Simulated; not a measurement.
**YbPd3 (AuCu3 type): equation of state and elastic constants**

An exercise on one series of results from a longer session: the logs are not shown, and one member is left open.

Method: DFT PBEsol, scalar-relativistic, plane waves, PAW.

### Starting point

The structure is cubic, space group Pm-3m (No. 221). The conventional cell has a = 4.040 Å, b = 4.040 Å, c = 4.040 Å, α = 90.00°, β = 90.00°, γ = 90.00°. Yb (site symmetry m-3m) is surrounded by 12 Pd at 2.86 Å. Pd (site symmetry 4/mmm) is surrounded by 4 Yb at 2.86 Å and 8 Pd at 2.86 Å.

Coordinates:

```
CELL_PARAMETERS angstrom
4.03954 0.00000 0.00000
0.00000 4.03954 0.00000
0.00000 0.00000 4.03954
ATOMIC_POSITIONS crystal
Yb 0.00000 0.00000 0.00000
Pd 0.00000 0.50000 0.50000
Pd 0.50000 0.50000 0.00000
Pd 0.50000 0.00000 0.50000
```

This cell comes from an earlier session at PBEsol: 16.479 Å³/atom at 0.00 GPa, on a 8×8×8 mesh.

Volume factors to run: 0.980, 1.020, 0.960, 1.040.

Set-up of the first run:

The input, input.yaml:

```yaml
crystal:
  lattice:
    - [4.0124298316, 0.0, 0.0]
    - [0.0, 4.0124298316, 0.0]
    - [0.0, 0.0, 4.0124298316]
  atoms:
    - { symbol: Yb, position: [0.0, 0.0, 0.0] }
    - { symbol: Pd, position: [0.0, 0.5, 0.5] }
    - { symbol: Pd, position: [0.5, 0.5, 0.0] }
    - { symbol: Pd, position: [0.5, 0.0, 0.5] }
basis:
  ecutwfc: 420
  ecutrho_ratio: 4
kpoints:
  mp_grid: { grid: [8, 8, 8] }
hamiltonian:
  xc: pbesol
scf:
  occupations: { method: gaussian, width: 0.05 }
output:
  forces: true
  stress: true
  eigenvalues: true
```

Run with:

```sh
> dft run input.yaml --threads 4 --pin off --max-ram 4096MiB --backend cpu --events-out ev --progress --plain --runs-dir out
```

Among the steps run: Volume × 0.980; At 1.020 of the relaxed volume; Scaling the volume by 0.960; Volume × 1.040.

One of the session's tables, all rows but one given; the rest of the session is left out.

It belongs to the step «Energy and pressure against volume». 

```
volume (Å³/atom)  energy (meV/atom)  pressure (GPa)
          15.820              12.43            6.32
          16.150                  ?               ?
          16.479               0.00            0.00
          16.809               2.78           -2.62
          17.138              10.63           -4.93
```

Q: Estimate the row for volume (Å³/atom) = 16.150 from the others.

Worked estimate for «energy (meV/atom)». A straight line through the neighbours (15.820, 12.43) and (16.479, 0.00) gives 12.43 + (0.00 − 12.43) × (16.150 − 15.820) / (16.479 − 15.820) = 6.21; a parabola fitted to 3 rows on both sides gives 3.21.

The run gave: energy (meV/atom): 2.96; pressure (GPa): 2.97. In «energy (meV/atom)» the line misses by +3.25 and the parabola by +0.25.

Wall times with 4 atoms in the input, where recorded: PBEsol single point (5 runs), 1.8 to 9.5 s each; PBEsol elastic-constant run, 23 s. They ran on 4 threads (processor not recorded). The times give a sense of scale, and aren't a controlled comparison. The program was a development build.
